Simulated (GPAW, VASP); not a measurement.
This is a calculation of CrN for GPAW 26.7.0 (ASE script). The cell comes from a database or a generator and needn't be the stable form of this composition.

The input run.py:

```python
from ase.dft.bandgap import bandgap
from ase.io import read, write
from ase.units import GPa
from gpaw import GPAW, PW, setup_paths

setup_paths.insert(0, '.')

atoms = read('CrN.xyz')
atoms.set_initial_magnetic_moments([3.0, -1.5, 0.0, 0.0])

calc = GPAW(mode=PW(800),
            xc='PBEsol',
            kpts={'size': (5, 5, 7), 'gamma': True},
            occupations={'name': 'methfessel-paxton', 'order': 0, 'width': 0.05},
            setups={'Cr': ':d,4.0'},
            nbands=25,
            convergence={'density': 1e-05, 'energy': 1e-05},
            maxiter=150,
            txt='gpaw.txt')
atoms.calc = calc
energy = atoms.get_potential_energy()
forces = atoms.get_forces()
stress = atoms.get_stress()
calc.write('gs.gpw')
write('result.traj', atoms)
print(f'Energy: {energy:.6f} eV')
print('Forces (eV/A):')
print(forces.round(4))
print('Stress (GPa):', (stress / GPa).round(3))
print('Moments:', calc.get_magnetic_moments().round(3))
print('Fermi level:', round(calc.get_fermi_level(), 4), 'eV')
print(f'Gap: {bandgap(calc)[0]:.4f} eV, direct: {bandgap(calc, direct=True)[0]:.4f} eV')
```

Contents of CrN.xyz:

```xyz
4
Lattice="2.6064777300 2.6064777300 0.0000000000 -2.6064777300 2.6064777300 0.0000000000 0.0000000000 0.0000000000 2.6064777300" Properties=species:S:1:pos:R:3 pbc="T T T"
Cr     0.0000000000      0.0000000000      0.0000000000
Cr     0.0000000000      2.6064777300      0.0000000000
N      1.3032388650      1.3032388650      1.3032388650
N     -1.3032388650      1.3032388650      1.3032388650
```

Potentials or basis: PAW data sets generated in the run's folder for this functional, pw.

Run with:

```console
$ gpaw-setup -f PBEsol Cr N
$ OMP_NUM_THREADS=1 python run.py
```

Question: Set up the same calculation for VASP 6.6.1. Potentials or basis there: PBE PAW files Cr_pv, N, 520 eV.

Answer: As run (cutoffs and basis follow the program's own potentials, and thresholds, step limits or extra output files can differ):

Contents of INCAR:

```
PREC = Accurate
ENCUT = 520
EDIFF = 1E-6
ISMEAR = 0
SIGMA = 0.05
LREAL = False
LASPH = True
NELM = 100
ALGO = Fast
ISIF = 2
LWAVE = False
LCHARG = False
ISPIN = 2
MAGMOM = 3 -1.5 0 0
LORBIT = 11
LMAXMIX = 4
LDAU = True
LDAUTYPE = 2
LDAUL = 2 -1
LDAUU = 4 0
LDAUJ = 0 0
LDAUPRINT = 1
GGA = PS
```

Contents of KPOINTS:

```
Automatic mesh
0
Gamma
  5 5 7
```

File POSCAR:

```
CrN
1.0
    2.6064777300      2.6064777300      0.0000000000
   -2.6064777300      2.6064777300      0.0000000000
    0.0000000000      0.0000000000      2.6064777300
Cr N
2 2
Direct
    0.0000000000      0.0000000000      0.0000000000
    0.5000000000      0.5000000000      0.0000000000
    0.5000000000      0.0000000000      0.5000000000
    0.0000000000      0.5000000000      0.5000000000
```

Potentials or basis: VASP PAW PBE potentials, release 64 (Cr_pv, N).

Command:

```bash
$ cat potpaw_PBE.64/Cr_pv/POTCAR potpaw_PBE.64/N/POTCAR > POTCAR
$ mpirun -np 1 vasp_std > vasp.out
```

Both were run:

|  | GPAW | VASP |
| --- | --- | --- |
| Pressure | 9.3 GPa | 2.7 GPa |
| Net moment | 0.00 μB per cell | 0.00 μB per cell |

The potentials hold 22 and 34 valence electrons a cell.

VASP's potentials were made for PBE.

The magnetic state is the one that the start led to; the real crystal's order can differ.

The two runs disagree by more than potentials and bases usually give (in gap, levels, pressure or energy); the cause wasn't traced.

How U acts hangs on each program's projectors.

Pressure is positive in compression.

Wall times: PBEsol+U single point in GPAW, 70 s on one thread of Arm Neoverse V2. The hosts were shared, so the times are rough.
